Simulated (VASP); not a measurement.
Here is a VASP 6.6.1 calculation.

Contents of INCAR:

```
SYSTEM = Mg2ZnO3
PREC     = Normal         ! precision mode
ENCUT    = 520            ! plane-wave cutoff, eV
EDIFF    = 1E-4           ! SCF threshold, eV
ISMEAR   = 0              ! smearing method
SIGMA    = 0.15           ! smearing width, eV
LREAL    = .False.        ! projectors in reciprocal space
LASPH    = .True.         ! aspherical terms in the spheres
NELM     = 60             ! most SCF steps
ALGO     = Fast           ! electronic algorithm
ISIF     = 3              ! what is computed and relaxed
LWAVE    = .False.        ! write WAVECAR
LCHARG   = .False.        ! write CHGCAR
GGA      = PE             ! functional
IBRION   = 2              ! ionic algorithm
NSW      = 24             ! ionic steps
EDIFFG   = -0.08          ! ionic threshold
```

Contents of KPOINTS:

```
regular mesh
0
Gamma
  4 4 2
  0 0 0
```

File POSCAR:

```
Mg2ZnO3
1.0
    3.1792741400      0.0000000000      0.0000000000
    0.0000000000      3.1792741400      0.0000000000
    0.0000000000      0.0000000000      6.9677953600
Mg Zn O
2 1 3
Direct
    0.0000000000      0.5000000000      0.7340000300
    0.5000000000      0.0000000000      0.2659999700
    0.0000000000      0.0000000000      0.0000000000
    0.5000000000      0.5000000000      0.0000000000
    0.0000000000      0.5000000000      0.3820000000
    0.5000000000      0.0000000000      0.6180000000
```

Potentials or basis: VASP PAW PBE potentials, release 64 (Mg, Zn, O).

Command:

```sh
$ cat potpaw_PBE.64/Mg/POTCAR potpaw_PBE.64/Zn/POTCAR potpaw_PBE.64/O/POTCAR > POTCAR
$ mpirun -np 1 vasp_std > vasp.out
```

Question: Estimate the relaxed volume.

Answer: 11.35 Å³/atom.

Question: Estimate the relaxed cell.

Answer: a = 2.894 Å, b = 2.894 Å, c = 8.130 Å, α = 90.00°, β = 90.00°, γ = 90.00°.

Question: Estimate the space group after relaxing (to 0.05 Å).

Answer: P-4m2 (No. 115).

Question: What does it give for the band gap on the k mesh?

Answer: 0.57 eV, indirect (least direct gap 1.50 eV).

Forces in eV/Å, atoms in the order of the input:
```
Mg   0.000  0.000  0.042
Mg   0.000  0.000 -0.042
Zn   0.000  0.000  0.000
O    0.000  0.000  0.000
O    0.000  0.000 -0.044
O    0.000  0.000  0.044
```

Caveat: the k mesh is coarse (spacing up to 0.49 Å⁻¹), so the values aren't converged; the relaxation stopped at a loose force limit of 0.08 eV/Å, so its end isn't a converged minimum. As with any semilocal functional, this PBE gap is likely too small.

Cost: the PBE cell relaxation behind this (6 atoms in its input) took 93 s on one MPI rank of Intel Xeon Platinum 8259CL (Skylake/Cascade Lake). The host was shared with other jobs, which can slow a run.
